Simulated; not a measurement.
What DFT gives for Cs$_{3}$TaO$_{8}$

```yaml
crystal:
  lattice:
    - [-3.60257, 3.60257, 4.11795]
    - [3.60257, -3.60257, 4.11795]
    - [3.60257, 3.60257, -4.11795]
  atoms:
    - { symbol: O, position: [0.33900, 0.33900, 0.27200] }
    - { symbol: O, position: [0.66100, 0.93300, 0.00000] }
    - { symbol: O, position: [0.06700, 0.06700, 0.72800] }
    - { symbol: O, position: [0.93300, 0.66100, 0.00000] }
    - { symbol: Ta, position: [0.00000, 0.00000, 0.00000] }
    - { symbol: Cs, position: [0.50000, 0.50000, 0.00000] }
    - { symbol: O, position: [0.27200, 0.27200, 0.42800] }
    - { symbol: O, position: [0.72800, 0.15600, 0.00000] }
    - { symbol: O, position: [0.84400, 0.84400, 0.57200] }
    - { symbol: O, position: [0.15600, 0.72800, 0.00000] }
    - { symbol: Cs, position: [0.75000, 0.25000, 0.50000] }
    - { symbol: Cs, position: [0.25000, 0.75000, 0.50000] }
```

Single point with PBE, no spin polarisation. Cutoff 420 eV, PAW datasets, 5×5×5 Γ-centred k mesh, fermi-dirac filling (width 0.1 eV).

**Electronic structure.** The gap is 2.06 eV, indirect (the least direct gap found is 2.14 eV).
**Band edges.** Within 0.7 eV of the edges, the states project mainly on O p (95 %) below the gap and on Ta d (79 %) and O p (18 %) above it.
**Formation energy.** -1.22 eV an atom against the elements' usual phases (free molecules for gases, crystals otherwise, with no correction for O₂ or N₂), so it is bound against them; other compounds may still compete. Relaxing would lower it.
**Forces.** The largest is on O7 (and as large on other atoms): 2.39 eV/Å, components (-0.71, -0.71, -2.16). It makes 121° with the line to a nearest neighbour, O1 at 1.43 Å.

Origin: a known structure type with other elements, at an estimated volume, so it need not be a known compound. Caveats: atoms or cell far from equilibrium.

Timing: the run behind this (12 atoms in its input) took 2.3 min (wall time) on one thread (processor not recorded). The program was a development build.
